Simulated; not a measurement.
Geometry optimisation: input, command and trajectory.

```yaml
crystal:
  lattice:
    - [2.27735, 2.27735, 4.5547]
    - [-2.27735, -2.27735, 4.5547]
    - [6.83205, -4.5547, 2.27735]
  atoms:
    - { symbol: "N", position: [0.9471864457, 0.7519546151, 0.6019127096] }
    - { symbol: "N", position: [0.8516365553, 0.2553043619, 0.7998292531] }
    - { symbol: "N", position: [0.3457857212, 0.7513384135, 0.8024223804] }
    - { symbol: "N", position: [0.7442616011, 0.7485843973, 0.9999487356] }
    - { symbol: "N", position: [0.1550506562, 0.7504966727, 0.2007999765] }
    - { symbol: "N", position: [0.0484058742, 0.2573863804, 0.4033192467] }
    - { symbol: "N", position: [0.5422340124, 0.7510721592, 0.3993590028] }
    - { symbol: "N", position: [0.4459993153, 0.2518225406, 0.5999826569] }
    - { symbol: "N", position: [0.2438342309, 0.2592729096, 1.5967e-05] }
    - { symbol: "N", position: [0.6486594057, 0.2450526746, 0.1979878764] }
    - { symbol: Zr, position: [0.1008553174, 0.5043726044, 0.8025279475] }
    - { symbol: Zr, position: [0.5958110376, 0.99901399, 0.8022041543] }
    - { symbol: Zr, position: [0.0074554801, 0.001963936, 0.9983805519] }
    - { symbol: Zr, position: [0.6916442283, 0.5046669431, 0.5973111954] }
    - { symbol: Zr, position: [0.4969450392, 0.4947132783, 0.0048026739] }
    - { symbol: W, position: [0.2030550919, 0.0009172875, 0.6004179642] }
    - { symbol: W, position: [0.3901932586, 0.003514302, 0.203515773] }
    - { symbol: W, position: [0.2995833671, 0.4993868912, 0.3999019361] }
    - { symbol: W, position: [0.7993102209, 0.0032468638, 0.4047417784] }
    - { symbol: W, position: [0.896870589, 0.5023521358, 0.2010449755] }
  symmetry: { detect: false }
basis:
  ecutwfc: 420
kpoints:
  mp_grid: { grid: [3, 3, 2], shift: [0.0, 0.0, 0.5] }
hamiltonian:
  xc: pbe
scf:
  occupations: { method: gaussian, width: 0.1 }
  lower_state_search: "off"
output:
  forces: true
  stress: true
  eigenvalues: true
relax:
  adjacent_minimum: "off"
  f_tol: 0.04
  max_steps: 50
  cell: { stress_tol: 0.3 }
```

```bash
dft run input.yaml --threads 4 --pin off --max-ram 9216MiB --backend cpu --events-out ev --progress --plain --runs-dir out
```

Level of theory: DFT PBE, scalar-relativistic, plane waves, PAW.

Of 14 frames 10 are shown, positions in Å and forces in eV/Å; the SCF threshold varies from step to step. Steps run on the plane waves of an earlier cell, with a Pulay correction in the pressure. The basis is chosen afresh for the last frame, the zero of the energies, and at times for earlier ones too; energy and pressure can step there, also at an unchanged geometry. Where two frames share a geometry here, they differ by under 2 meV/atom and 0.3 GPa. The mark taken_back stands on steps that the optimiser undid.

```xyz
20
Lattice="2.2774 2.2774 4.5547 -2.2774 -2.2774 4.5547 6.8320 -4.5547 2.2774" Properties=species:S:1:pos:R:3:forces:R:3 pbc="T T T" step=1 free_energy_over_end_meV_per_atom=164.86 pressure_GPa=-15.59
N     4.5569   -2.2969    9.1098   -0.5872    0.8355    0.4858
N     6.8225   -2.2849    6.8633   -0.1013    0.2366   -0.2930
N     4.5586   -4.5784    6.8245   -0.1063    0.3093    0.1559
N     6.8219   -4.5643    9.0767    0.5725   -0.6687    0.4514
N     0.0158   -2.2706    4.5818    0.7163   -0.9964   -0.3646
N     2.2796   -2.3129    2.3113   -0.1127    0.8635   -0.2534
N     2.2528   -2.2946    6.8001   -1.0673    0.2656    0.2000
N     4.5413   -2.2905    4.5447   -0.5180    0.5712   -0.4970
N    -0.0350   -0.0352    2.2915    0.6968   -0.2069   -0.1937
N     2.2718    0.0174    4.5215    1.0425   -0.8750    0.2409
Zr    4.5640   -4.5742    4.5843   -0.4803    0.1770   -0.4160
Zr    4.5625   -4.5720    9.0908   -0.2819    0.2390    0.2658
Zr    6.8335   -4.5348    2.3166    0.2224   -0.5160   -0.2529
Zr    4.5067   -2.2948    6.8091   -0.1120    0.1393    0.1670
Zr    0.0379   -0.0168    4.5276    0.3638   -0.3628    0.1674
W     4.5624   -2.2744    2.2964    0.6597   -0.7907   -0.0081
W     2.2710   -0.0464    2.2567   -0.5795   -0.1573    0.0125
W     2.2771   -2.2765    4.5498    0.0801    0.1826   -0.0102
W     4.5781   -0.0306    4.5771    0.1355   -0.0481    0.1915
W     2.2720   -0.0172    6.8309   -0.5431    0.8022   -0.0493
20
Lattice="2.2031 2.2238 4.4195 -2.2208 -2.1953 4.4140 6.5648 -4.3453 2.1808" Properties=species:S:1:pos:R:3:forces:R:3 pbc="T T T" step=2 free_energy_over_end_meV_per_atom=101.54 pressure_GPa=13.83
N     4.3276   -2.0688    8.8587    0.1248    0.0471    0.0891
N     6.5459   -2.1755    6.5942    0.0069    0.2251    0.0683
N     4.4083   -4.3560    6.5924   -0.1770    0.0198    0.0614
N     6.5560   -4.3789    8.8092    0.3437   -0.2592   -0.0410
N     0.0559   -2.2895    4.3999    0.1960   -0.3945   -0.2170
N     2.1793   -2.1373    2.2248    0.0747    0.2377   -0.1209
N     2.0242   -2.1497    6.6185   -0.5315    0.0573    0.3356
N     4.3270   -2.1356    4.3714    0.1832   -0.3157   -0.3011
N    -0.0357    0.0099    2.2051   -0.2021    0.3047    0.1037
N     2.3058   -0.0350    4.3925    0.4934   -0.0206   -0.0602
Zr    4.3248   -4.3585    4.3806    0.3152    0.2000    0.0702
Zr    4.3324   -4.2912    8.8039   -0.3104   -0.2750    0.1778
Zr    6.6093   -4.3906    2.1901   -0.2202    0.2484    0.1722
Zr    4.2611   -2.1198    6.6077    0.0793   -0.2581   -0.2513
Zr    0.1151   -0.0825    4.4059   -0.5901    0.2220    0.0320
W     4.4356   -2.2016    2.2108    0.1871   -0.1635   -0.3391
W     2.1021   -0.0224    2.1780   -1.0221   -0.0575   -0.0654
W     2.1908   -2.1510    4.4139    0.5154   -0.0309    0.1879
W     4.4359   -0.0061    4.4502    0.7106   -0.5349    0.2658
W     2.1525    0.0838    6.6103   -0.1771    0.7480   -0.1683
20
Lattice="2.2213 2.2204 4.4641 -2.2390 -2.2292 4.4773 6.7771 -4.5429 2.2265" Properties=species:S:1:pos:R:3:forces:R:3 pbc="T T T" step=4 free_energy_over_end_meV_per_atom=52.17 pressure_GPa=-3.34
N     4.4950   -2.1899    8.9085   -0.2764    0.0264   -0.3217
N     6.7176   -2.3174    6.7020    0.1515    0.3058   -0.1718
N     4.5539   -4.5421    6.7116   -0.1181    0.0567   -0.1529
N     6.7971   -4.6604    8.9247   -0.0241    0.2345   -0.2132
N     0.1792   -2.4505    4.3875    0.1058    0.1284    0.3657
N     2.2373   -2.2162    2.3763   -0.2180    0.3309   -0.0329
N     1.9505   -2.1630    6.8674    0.5709   -0.3130   -0.7540
N     4.5243   -2.3485    4.3418   -0.2057    0.1548   -0.0708
N    -0.1208    0.0981    2.2291    0.0540   -0.0187   -0.0520
N     2.4322   -0.0984    4.3848   -0.3093   -0.4503    0.1429
Zr    4.4845   -4.5727    4.4659    0.1544    0.3431   -0.1280
Zr    4.5111   -4.4527    8.9553   -0.3811   -0.2874    0.1501
Zr    6.8471   -4.5906    2.2335   -0.3363   -0.2153    0.0064
Zr    4.3224   -2.2662    6.6287    0.4255   -0.0594    0.2894
Zr    0.1141   -0.1243    4.4459   -0.3574    0.1044    0.4737
W     4.5712   -2.2877    2.1466   -0.5474    0.4949   -0.5876
W     1.9838   -0.0970    2.1392    1.7511   -0.0607   -0.0090
W     2.3851   -2.2410    4.6299    0.1639   -0.1930    1.0350
W     4.6341   -0.2109    4.6481   -0.8674    0.9747   -0.0835
W     2.1794    0.1741    6.6119    0.2641   -1.5568    0.1139
20
Lattice="2.2145 2.2130 4.4716 -2.2380 -2.2248 4.4893 6.7573 -4.5252 2.2285" Properties=species:S:1:pos:R:3:forces:R:3 pbc="T T T" step=5 free_energy_over_end_meV_per_atom=31.24 pressure_GPa=-3.06
N     4.4588   -2.2013    8.8929   -0.2648    0.0864   -0.1315
N     6.7105   -2.2847    6.6949    0.0078    0.1407   -0.1801
N     4.5089   -4.5350    6.7043   -0.0221    0.0550   -0.1097
N     6.7672   -4.6222    8.9411    0.0489    0.0178   -0.0377
N     0.1753   -2.4113    4.4253    0.0806   -0.1892    0.1450
N     2.2264   -2.2064    2.4123    0.0369    0.1962    0.1094
N     1.9984   -2.1864    6.8886    0.1027   -0.0396   -0.2336
N     4.4979   -2.3045    4.3211   -0.1598    0.1293   -0.1067
N    -0.0945    0.0597    2.2338    0.0213    0.0340   -0.0247
N     2.3856   -0.1211    4.4137   -0.0132   -0.2797   -0.0875
Zr    4.4742   -4.5309    4.4544    0.1202    0.0311    0.0735
Zr    4.4812   -4.4612    8.9544   -0.1338   -0.1131    0.1480
Zr    6.8231   -4.5862    2.2371   -0.0720   -0.1867    0.0151
Zr    4.3442   -2.2592    6.6218    0.2357    0.0017    0.4351
Zr    0.0783   -0.1027    4.4645   -0.0547   -0.1090    0.2737
W     4.5273   -2.2584    2.1130   -0.2317    0.3575   -0.4990
W     2.0405   -0.0885    2.1596    0.4862   -0.2176   -0.2997
W     2.3762   -2.2573    4.6759    0.0813   -0.2131    0.6200
W     4.5824   -0.1658    4.6762   -0.5027    0.6242    0.0944
W     2.1820    0.1107    6.6456    0.2330   -0.3260   -0.2041
20
Lattice="2.2324 2.2021 4.5572 -2.1835 -2.2104 4.5369 6.6546 -4.4332 2.3144" Properties=species:S:1:pos:R:3:forces:R:3 pbc="T T T" step=7 free_energy_over_end_meV_per_atom=12.07 pressure_GPa=0.40
N     4.3631   -2.1591    9.0535   -0.0767    0.1125    0.2998
N     6.6715   -2.1661    6.8396   -0.0118   -0.0253   -0.0540
N     4.4520   -4.4699    6.8374    0.2188   -0.0039   -0.0282
N     6.7640   -4.5424    9.1147    0.0928   -0.1738   -0.1776
N     0.1542   -2.3297    4.3851    0.3289    0.0031    0.0338
N     2.2785   -2.1948    2.5801    0.0587   -0.1097   -0.0635
N     2.0941   -2.1624    7.1020   -0.1664    0.1485    0.0972
N     4.4000   -2.1725    4.4335   -0.0336    0.1484    0.0335
N     0.0090    0.0167    2.2675    0.1219   -0.0449    0.0308
N     2.2941   -0.1552    4.3945   -0.0143   -0.0647    0.1024
Zr    4.4268   -4.4215    4.5662   -0.2054   -0.0975    0.0656
Zr    4.4452   -4.4099    9.1227   -0.0388    0.0413   -0.0144
Zr    6.7159   -4.5300    2.3184   -0.1838    0.3221   -0.0338
Zr    4.3733   -2.2168    6.7957    0.2135   -0.0763    0.4322
Zr    0.0590   -0.0709    4.5528   -0.1825   -0.0166   -0.0418
W     4.4802   -2.1333    2.1303    0.3846   -0.2799    0.6812
W     2.1542   -0.1569    2.1036    0.1397    0.4022    0.7166
W     2.3165   -2.2725    4.8871   -0.4994    0.2567   -1.4845
W     4.3782   -0.0006    4.8471   -0.3057   -0.5107   -1.3097
W     2.3194    0.0759    6.6753    0.1595   -0.0316    0.7146
20
Lattice="2.2595 2.1637 4.5440 -2.1549 -2.1991 4.5094 6.7599 -4.4838 2.3595" Properties=species:S:1:pos:R:3:forces:R:3 pbc="T T T" step=8 free_energy_over_end_meV_per_atom=4.02 pressure_GPa=0.62
N     4.3910   -2.1746    9.1554    0.0987   -0.0888   -0.0548
N     6.7809   -2.2524    6.8804   -0.0154   -0.1312    0.0020
N     4.6522   -4.4954    6.8663   -0.1113    0.0151    0.0549
N     6.9664   -4.6337    9.1060   -0.1152    0.0830    0.0628
N     0.2306   -2.3756    4.3536   -0.0527   -0.1070   -0.1331
N     2.4212   -2.1935    2.5101   -0.2712   -0.0915   -0.2677
N     2.1560   -2.2378    7.0593   -0.1122    0.1242   -0.0839
N     4.4983   -2.2271    4.4679   -0.0950   -0.0315   -0.0242
N     0.0020    0.0074    2.2480    0.2338   -0.0142   -0.0484
N     2.2427   -0.1469    4.3481    0.1485    0.1601    0.1177
Zr    4.5132   -4.4534    4.5892   -0.2021   -0.0834    0.2466
Zr    4.5756   -4.4442    9.1578    0.1924    0.0785   -0.1255
Zr    6.8022   -4.5398    2.3545   -0.3085    0.0746   -0.1362
Zr    4.4608   -2.2483    6.8602    0.5128   -0.1026    0.1415
Zr    0.0430   -0.1015    4.5090    0.1087    0.2298    0.2446
W     4.6990   -2.2394    2.2108   -0.2380    0.0103    0.0336
W     2.1731   -0.1688    2.0670    0.1239    0.2297    0.3299
W     2.3712   -2.2179    4.8557   -0.4077   -0.0622   -0.4042
W     4.2954   -0.1320    4.7819    0.6974    0.0290    0.3137
W     2.4301    0.0300    6.7196   -0.1874   -0.3213   -0.2692
20
Lattice="2.2516 2.1725 4.5525 -2.1586 -2.2169 4.5282 6.7101 -4.4720 2.3621" Properties=species:S:1:pos:R:3:forces:R:3 pbc="T T T" step=10 free_energy_over_end_meV_per_atom=-0.76 pressure_GPa=-0.13
N     4.3724   -2.1690    9.1781   -0.0594   -0.0149   -0.1028
N     6.7318   -2.2679    6.9111   -0.0492    0.0204    0.0095
N     4.5913   -4.4913    6.9057    0.0817    0.0399    0.0064
N     6.8820   -4.6143    9.1441    0.1098   -0.0394    0.0161
N     0.1889   -2.3882    4.3364    0.0622    0.0582   -0.0298
N     2.3614   -2.2018    2.5095    0.0455   -0.0612   -0.0588
N     2.1478   -2.2404    7.0652   -0.0388    0.0204   -0.0123
N     4.4378   -2.2249    4.4765    0.0232    0.0108    0.1021
N     0.0312   -0.0131    2.2633   -0.0149   -0.0214   -0.0142
N     2.2653   -0.1072    4.3367    0.0182   -0.0249    0.0174
Zr    4.4648   -4.4571    4.6316    0.0224    0.0217    0.0982
Zr    4.5328   -4.4551    9.1806   -0.0388   -0.0138    0.0111
Zr    6.7287   -4.5012    2.3567   -0.0050   -0.0060   -0.0634
Zr    4.4528   -2.2614    6.8875    0.1181    0.0514   -0.0456
Zr    0.0595   -0.0940    4.5495   -0.0629   -0.0591    0.0557
W     4.6332   -2.2577    2.2182   -0.0423   -0.0282   -0.0075
W     2.1952   -0.1553    2.0779   -0.1473    0.1474    0.0307
W     2.2979   -2.1828    4.8428    0.0490   -0.0829   -0.0297
W     4.3167   -0.1190    4.8034   -0.0198   -0.0523   -0.0707
W     2.4079    0.0067    6.6925   -0.0515    0.0340    0.0877
20
Lattice="2.2575 2.1858 4.5532 -2.1659 -2.1983 4.5137 6.7267 -4.4560 2.3416" Properties=species:S:1:pos:R:3:forces:R:3 pbc="T T T" step=11 free_energy_over_end_meV_per_atom=1.21 pressure_GPa=0.15 taken_back
N     4.3743   -2.1784    9.1286    0.0127    0.0662    0.1368
N     6.7498   -2.2023    6.8808   -0.0146   -0.0838    0.0104
N     4.6141   -4.4522    6.8761   -0.0692    0.0166   -0.0799
N     6.9079   -4.5571    9.1337    0.0499   -0.0231   -0.0865
N     0.1912   -2.3880    4.3280    0.1137    0.0482    0.0014
N     2.3908   -2.1600    2.4649   -0.1314   -0.0306    0.0300
N     2.1382   -2.1893    7.0412    0.0352    0.0987   -0.0713
N     4.4548   -2.1983    4.4402    0.0726    0.0089    0.0613
N    -0.0085   -0.0242    2.2772    0.0445    0.0224   -0.0065
N     2.2679   -0.1212    4.3505   -0.0440   -0.0042    0.1021
Zr    4.4658   -4.4257    4.6079   -0.0103   -0.0731    0.0849
Zr    4.5511   -4.4465    9.1354   -0.1234    0.1073    0.0367
Zr    6.7286   -4.4888    2.3372    0.1025   -0.1663    0.0803
Zr    4.4951   -2.2175    6.8656   -0.1206   -0.0329   -0.1290
Zr    0.0628   -0.1190    4.5620   -0.0042    0.1676   -0.0147
W     4.6566   -2.1770    2.1956    0.0174   -0.1851    0.0444
W     2.1573   -0.0941    2.0949    0.4112   -0.1433   -0.0577
W     2.3161   -2.2363    4.8341   -0.2303    0.1747   -0.0510
W     4.3014   -0.1050    4.8135    0.3217   -0.2376   -0.4470
W     2.4441    0.0306    6.6773   -0.4318    0.2678    0.3550
20
Lattice="2.2493 2.1716 4.5481 -2.1625 -2.2121 4.5250 6.7165 -4.4709 2.3537" Properties=species:S:1:pos:R:3:forces:R:3 pbc="T T T" step=13 free_energy_over_end_meV_per_atom=-1.28 pressure_GPa=0.04
N     4.3633   -2.1762    9.1533    0.0119   -0.0023    0.0014
N     6.7319   -2.2599    6.9026    0.0117   -0.0024    0.0085
N     4.5987   -4.4828    6.8982   -0.0206    0.0031    0.0016
N     6.8963   -4.6082    9.1394   -0.0139    0.0081   -0.0071
N     0.1968   -2.3888    4.3285   -0.0074    0.0163   -0.0112
N     2.3708   -2.1910    2.4854    0.0049   -0.0060   -0.0093
N     2.1398   -2.2263    7.0472    0.0199   -0.0019   -0.0147
N     4.4451   -2.2265    4.4701    0.0057   -0.0049   -0.0119
N     0.0151   -0.0118    2.2692   -0.0032    0.0029    0.0041
N     2.2618   -0.1193    4.3378   -0.0090   -0.0081   -0.0278
Zr    4.4638   -4.4544    4.6330    0.0148   -0.0096    0.0002
Zr    4.5324   -4.4537    9.1669   -0.0019   -0.0140    0.0047
Zr    6.7323   -4.5069    2.3499    0.0064    0.0098   -0.0001
Zr    4.4648   -2.2489    6.8704   -0.0091    0.0029    0.0049
Zr    0.0566   -0.1044    4.5569   -0.0038   -0.0028   -0.0009
W     4.6386   -2.2455    2.2087   -0.0065   -0.0082   -0.0150
W     2.1792   -0.1347    2.0789    0.0254    0.0056    0.0138
W     2.3025   -2.2022    4.8366   -0.0275   -0.0065    0.0317
W     4.3101   -0.1271    4.7928    0.0076    0.0244   -0.0011
W     2.4093    0.0163    6.6878   -0.0054   -0.0063    0.0283
20
Lattice="2.2493 2.1716 4.5481 -2.1625 -2.2121 4.5250 6.7165 -4.4709 2.3537" Properties=species:S:1:pos:R:3:forces:R:3 pbc="T T T" step=14 free_energy_over_end_meV_per_atom=0.00 pressure_GPa=-0.13
N     4.3633   -2.1762    9.1533    0.0128   -0.0030    0.0012
N     6.7319   -2.2599    6.9026    0.0113   -0.0033    0.0087
N     4.5987   -4.4828    6.8982   -0.0209    0.0031    0.0017
N     6.8963   -4.6082    9.1394   -0.0150    0.0089   -0.0066
N     0.1968   -2.3888    4.3285   -0.0077    0.0173   -0.0114
N     2.3708   -2.1910    2.4854    0.0050   -0.0062   -0.0090
N     2.1398   -2.2263    7.0472    0.0204   -0.0021   -0.0145
N     4.4451   -2.2265    4.4701    0.0060   -0.0048   -0.0120
N     0.0151   -0.0118    2.2692   -0.0037    0.0034    0.0042
N     2.2618   -0.1193    4.3378   -0.0090   -0.0078   -0.0280
Zr    4.4638   -4.4544    4.6330    0.0149   -0.0099    0.0002
Zr    4.5324   -4.4537    9.1669   -0.0017   -0.0140    0.0045
Zr    6.7323   -4.5069    2.3499    0.0068    0.0097   -0.0004
Zr    4.4648   -2.2489    6.8704   -0.0091    0.0031    0.0050
Zr    0.0566   -0.1044    4.5569   -0.0035   -0.0028   -0.0013
W     4.6386   -2.2455    2.2087   -0.0062   -0.0083   -0.0153
W     2.1792   -0.1347    2.0789    0.0253    0.0048    0.0136
W     2.3025   -2.2022    4.8366   -0.0275   -0.0060    0.0320
W     4.3101   -0.1271    4.7928    0.0069    0.0239   -0.0010
W     2.4093    0.0163    6.6878   -0.0052   -0.0060    0.0283
```

It took 2.6 min on 4 threads of Arm Neoverse V1 (shared host), peak memory 0.89 GiB.

The k mesh is coarse. Spin–orbit coupling is left out, which can shift energies with elements as heavy as these.